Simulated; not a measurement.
Crystal: CrN.

```
Cr N
1.0
     2.50869    0.00000    0.00000
     0.00000    2.50869    0.00000
     0.00000    0.00000    2.50869
Cr N
1 1
Direct
  0.50000 0.50000 0.50000
  0.00000 0.00000 0.00000
```

The cell was built by a generator and needn't be a form met in nature.

Program: an electronic-structure code. Alike in all runs: potentials or basis built-in PAW; spin collinear, ferromagnetic start; cell as given; k mesh 6 × 6 × 6; cutoff (eV) 420; smearing fermi-dirac 0.05 eV; the mesh is coarse, so values aren't converged.

**Question.** Order these runs on this cell by their pressure, lowest first.
A. level PBEsol0
B. level HSEsol; points for each segment of the path 4
C. level HSE03; points for each segment of the path 4

**Answer.** A (-18.4 GPa), B (-16.7 GPa), C (-7.7 GPa).

Caveats: all runs use coarse meshes; the magnetic or orbital state may not be the lowest; a cell with one magnetic atom can't hold antiferromagnetic order, which such compounds often take; the PAW data sets come from PBE, with cores solved anew for the run's functional, which leaves a small shift of forces and pressure; the thresholds are loose for stress; so large a pressure means that the cell lies far from this level's equilibrium, or that cutoff or potentials fall short (some runs).

Wall time of the runs with 2 atoms in the input: PBEsol0 single point, 28 s on 2 threads of Arm Neoverse V1; HSEsol band structure, 38 s on one NVIDIA H100 GPU, with 2 threads of AMD EPYC 7R13 (Zen 3); HSE03 band structure, 43 s on one NVIDIA H100 GPU, with 2 threads of AMD EPYC 7R13 (Zen 3). Each time covers all that its run computed. The hosts were shared, and the program was a development build.
